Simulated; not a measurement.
A crystal relaxed with r2SCAN in a PAW code has space group Pmn2_1 (No. 31) and a = 3.664 Å, b = 7.502 Å, c = 5.230 Å.

```json
{"atom": "Xx", "site": "2a", "x": "0.0000", "y": "0.6044", "z": "0.0080"}
{"atom": "As", "site": "2a", "x": "0.5000", "y": "0.6005", "z": "0.7825"}
{"atom": "Al", "site": "2a", "x": "0.0000", "y": "0.1362", "z": "0.0007"}
{"atom": "As", "site": "2a", "x": "0.5000", "y": "0.1548", "z": "0.7088"}
```

r2SCAN gives a direct gap of 0.83 eV at Γ. The HSE06 gap is direct at Γ: 1.17 eV. Meshes: r2SCAN 8×4×6, HSE06 4×2×4.

Problem. Which element is Xx?
A. Tl
B. In
C. B
D. Ga

Solution. C. Xx is B: AlBAs2, ordered on the zincblende lattice (Pmn2_1) with 8 atoms a cell. B is surrounded by 4 As at 2.09–2.18 Å; As is surrounded by 3 B at 2.10–2.18 Å and 1 Al at 2.46 Å; Al is surrounded by 4 As at 2.39–2.46 Å; As is surrounded by 1 B at 2.09 Å and 3 Al at 2.39–2.44 Å.

All values are calculated for a non-magnetic cell, which may be hypothetical.

Spin-orbit coupling is left out.

The meshes of the hybrids are coarse, so their gaps aren't converged to the digits shown.

Run times: 6 timed runs behind this (inputs of 8 atoms) took 35 s to 6.3 min of wall time each (median 1.9 min), on 4 threads of Intel Xeon at 2.5 GHz (Skylake/Cascade Lake). For example: r2SCAN single point, 49 s; HSE06 single point, 6.3 min. Each time covers all that its run computed. The hosts were shared with other jobs. The program was a development build.
